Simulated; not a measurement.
The calculation used DFT PBE, scalar-relativistic, plane waves, PAW. Cutoff 420 eV, Γ-centred meshes of about 0.25 Å⁻¹ or finer for metals and 0.3 Å⁻¹ for insulators (2π included), Gaussian smearing. Collinear spin where magnetic atoms keep a moment.

These are static total energies at zero pressure.

Compare these two cells of Na₂V₂Te₃, each relaxed at this level.

A. (ferromagnetic moments up to 2.5 μB)

```xyz
7
Lattice="4.8738 0.0000 0.0000 -2.4369 4.2208 0.0000 0.0000 0.0000 10.6365" Properties=species:S:1:pos:R:3 pbc="T T T"
Na    0.0000    2.8139    9.4581
Na    2.4369    1.4069    1.1784
V     0.0000    2.8139    4.6616
V     2.4369    1.4069    5.9750
Te    0.0000    0.0000    5.3183
Te    0.0000    2.8139    2.0795
Te    2.4369    1.4069    8.5571
```

B. (ferromagnetic moments up to 2.9 μB)

```xyz
7
Lattice="4.6421 0.0000 0.0000 -2.3211 4.0202 0.0000 0.0000 0.0000 9.5984" Properties=species:S:1:pos:R:3 pbc="T T T"
Na    2.3211    1.3401    6.7053
Na    2.3211    1.3401    2.8931
V     0.0000    0.0000    4.7992
V     0.0000    2.6801    0.0000
Te    0.0000    0.0000    1.6371
Te    0.0000    0.0000    7.9612
Te    0.0000    2.6801    4.7992
```

Question: Which is lower in energy, and by how much?

Answer: They are level within the accuracy (under 1 meV/atom apart). A has space group P-3m1 (No. 164), 31.3 Å³/atom and no gap on its mesh; B has space group P-6m2 (No. 187), 25.6 Å³/atom and no gap. Counting Te atoms around Na and V (those within 1.25 times the shortest such distance or 1.15 times the sum of covalent radii; a plus sign parts nearer from farther groups; a slash parts the counts of unlike sites), A has Na 3+1, V 1+3 and B has Na 3+3, V 3+2/6. Both come from trial cells of a structure search. The search's lowest cell is the arrangement of A with opposed moments up to 1.7 μB, 39 meV/atom below it.

For metals, differences of a few meV/atom aren't resolved. These runs have no spin–orbit coupling, which can matter for Te. The magnetic state reached may not be the lowest. Cells relaxed within their symmetry can be saddle points. Some candidate types were left out of the draw beforehand, so a known form may be missing.

Cost: 3 of the runs behind this (PBE cell relaxation; inputs of 7 atoms) took 3.3 to 16 min of wall time each, on one thread of Arm Neoverse V1. Launch command: `dft run input.yaml --threads 1 --pin off --max-ram 2560MiB --backend cpu --events-out ev --progress --plain --runs-dir out`. The hosts were shared, so the times are rough. The program was a development build.
